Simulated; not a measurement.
Theory: DFT PBE, scalar-relativistic, plane waves, PAW. All cells share a 420 eV cutoff and Γ-centred k meshes spaced about 0.3 Å⁻¹ or finer (0.25 for metals, 2π included). No spin polarisation.

Structures of Rb2Ge, relaxed with PBE:

A.

```
Rb Ge
1.0
     4.25375    0.00000    0.00000
     0.00000    9.41649    0.00000
     0.00000    0.00000    9.07698
Rb Ge
4 2
Direct
  0.75000 0.24596 0.25291
  0.25000 0.75404 0.74709
  0.25000 0.24596 0.74709
  0.75000 0.75404 0.25291
  0.75000 0.00000 0.92275
  0.25000 0.00000 0.07725
```

B.

```
Rb Ge
1.0
     4.36806    0.00000    0.00000
    -2.18403    3.78285    0.00000
     0.00000    0.00000   19.72088
Rb Ge
4 2
Direct
  0.33333 0.66667 0.88791
  0.66667 0.33333 0.65674
  0.33333 0.66667 0.34326
  0.66667 0.33333 0.11209
  0.33333 0.66667 0.52343
  0.66667 0.33333 0.47657
```

With PBE the energies per atom relative to A are: B +64 meV.

Question: What do the differences become with r2SCAN (500 eV) at these PBE geometries?

Answer: The order stays A < B.

```
cell  group  coarse PBE screen (meV/atom, to 10)  PBE, fine mesh (meV/atom)  r2SCAN at the PBE cell (meV/atom)  r2SCAN pressure (GPa)  gap PBE (eV)  gap r2SCAN (eV)
   A   Pmma                                    0                          0                                  0                   -0.3          0.00             0.00
   B  P-3m1                                   60                         64                                100                   -0.3          0.00             0.00
```

Energies count from A, gaps are read on the mesh, and pressure is positive in compression.

With atoms moved at random, A (by 25 meV/atom) fell into a lower structure. B had no clear such test and can be a saddle point.

Wall time of the runs, where recorded: r2SCAN single point (2 runs, 6 atoms), 48 to 71 s each on one thread; PBE cell relaxation (2 runs, 6 atoms), 69 s to 2 min each on one thread; PBE phonon run, 4.4 min on 3 threads. They ran on Intel Xeon Platinum 8375C (Ice Lake). Launch command of the longest: `dft run input.yaml --threads 3 --pin off --max-ram 7680MiB --backend cpu --events-out ev --progress --plain --runs-dir out`. This isn't a like-for-like benchmark. The hosts were shared, so the times are rough. The program was a development build.
